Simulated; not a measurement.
**Relaxing PPt**

Computed with DFT PBE, scalar-relativistic, plane waves, PAW. Cutoff 420 eV, Γ-centred k mesh, Gaussian smearing, no spin polarisation in the final step.

The start puts PPt on the NaTl (B32) structure type (Fd-3m, No. 227), with P in place of Na, Pt in place of Tl, at a guessed volume.

```yaml
crystal:
  lattice:
    - [0.00000, 3.42009, 3.42009]
    - [3.42009, 0.00000, 3.42009]
    - [3.42009, 3.42009, 0.00000]
  atoms:
    - { symbol: P, position: [0.50000, 0.50000, 0.50000] }
    - { symbol: P, position: [0.75000, 0.75000, 0.75000] }
    - { symbol: Pt, position: [0.00000, 0.00000, 0.00000] }
    - { symbol: Pt, position: [0.25000, 0.25000, 0.25000] }
```

Cell and atoms relax at zero pressure; the relaxation can't lower the symmetry of the start. After a coarse first stage the cell is made exact in the group found at 0.06 Å.

Formation energies are uncorrected and refer to the elements' standard structures at the same level.

(1) Which crystal results?

(2) What are its volume, energy, density and gap?

Results:

(1) It keeps Fd-3m (No. 227). The result has the NaTl (B32) structure. Conventional cell: a = 6.268 Å. P has 4 P at 2.71 Å, 4 Pt at 2.71 Å and 6 Pt at 3.13 Å; around Pt lie 4 P at 2.71 Å, 4 Pt at 2.71 Å and 6 P at 3.13 Å.

Space group Fd-3m:1 (No. 227). a = 6.268 Å, b = 6.268 Å, c = 6.268 Å, α = 90.00°, β = 90.00°, γ = 90.00°
```csv
atom,site,symmetry,x,y,z
P,8b,-43m,0.0000,0.0000,0.5000
Pt,8a,-43m,0.5000,0.0000,0.5000
```

(2) The volume per atom is 15.39 Å³. The density is 12.19 g/cm³, the energy over the elements is 0.41 eV/atom and the gap on the 12×12×12 mesh is 0 eV (a metal).

The final run used a 12×12×12 mesh on its 4-atom cell and 0.10 eV smearing. For metals, differences of a few meV/atom aren't resolved. Spin–orbit coupling is left out. Symmetry constrained the relaxation, so the result can be a saddle point.

Time and hardware: 6 timed runs behind this needed 0.96 to 16 s of wall time each (median 4.9 s), on one thread (processor not recorded). Of these: PBE single point, 0.96 s; PBE cell relaxation (3 runs), 3.3 to 16 s each. Launch command of the longest: `dft run input.yaml --threads 1 --pin off --max-ram 2560MiB --backend cpu --events-out ev --progress --plain --runs-dir out`. This isn't a like-for-like benchmark. The program was a development build.
